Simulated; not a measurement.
Level of theory: DFT PBE, scalar-relativistic, plane waves, PAW. Several structures of CdSnO2 from a search were relaxed, and the powder pattern of one of them was computed from 10° to 70° in 2θ (λ = 1.5406 Å).

Cu Kα1 powder pattern (kinematic, no thermal factors).
2θ (°) (relative intensity): 18.18 (18), 24.44 (100), 32.24 (46), 35.85 (76), 36.84 (13), 46.24 (29), 49.75 (38), 50.08 (4), 52.35 (2), 52.98 (23), 56.59 (2), 59.86 (33), 60.53 (13), 66.64 (7), 67.47 (9)

Task: Which structure gives it?
A. Space group P6_3/mmc (No. 194), hexagonal, a = 3.220 Å, c = 16.996 Å. Cd is surrounded by 6 Cd at 3.22 Å and 6 O at 3.71 Å; Sn has 6 O at 2.13 Å; O has 3 Sn at 2.13 Å, 3 O at 2.79 Å, 6 O at 3.22 Å and 3 Cd at 3.71 Å.
B. Space group P-3m1 (No. 164), trigonal, a = 3.805 Å, c = 10.408 Å. Cd is surrounded by 3 O at 2.20 Å, 1 O at 2.51 Å and 3 O at 2.97 Å; Sn has 3 O at 2.27 Å and 1 O at 2.50 Å; O on its first site has 3 Sn at 2.27 Å, 3 O at 2.91 Å and 3 Cd at 2.97 Å; 1 more site not described.
C. Space group I4mm (No. 107), tetragonal, a = 3.923 Å, c = 9.751 Å. Cd has 4 O at 2.30 Å and 1 Sn at 2.78 Å; Sn has 4 O at 2.16 Å and 1 Cd at 2.78 Å; around O lie 2 Sn at 2.16 Å, 2 Cd at 2.30 Å and 4 O at 2.77 Å.
D. Space group Pmc2_1 (No. 26), orthorhombic, a = 4.716 Å, b = 5.606 Å, c = 4.789 Å. Around Cd lie 5 O at 2.36–2.43 Å; Sn has 2 O at 2.16–2.19 Å and 2 O at 2.37 Å; O on its first site has 3 Cd at 2.36–2.42 Å and 2 Sn at 2.37 Å; 1 more site not described.

Result: C. Its strongest line, at 2θ = 24.44°, has d = λ/(2 sin θ) = 3.640 Å and is the (1 0 1) reflection of the conventional I4mm cell with a = 3.923 Å, c = 9.751 Å. The others have their strongest lines at 20.9° (P6_3/mmc); 31.0° (Pmc2_1); 32.1° (P-3m1). In energy it is the lowest of those shown.

These are computed cells and needn't be stable.

Run times: 4 of the runs behind this (PBE cell relaxation; inputs of 4 to 8 atoms) took 88 s to 3.4 min of wall time each, on one thread of Intel Xeon Platinum 8259CL (Skylake/Cascade Lake). Launch command: `dft run input.yaml --threads 1 --pin off --max-ram 2560MiB --backend cpu --events-out ev --progress --plain --runs-dir out`. The hosts were shared with other jobs. The program was a development build.
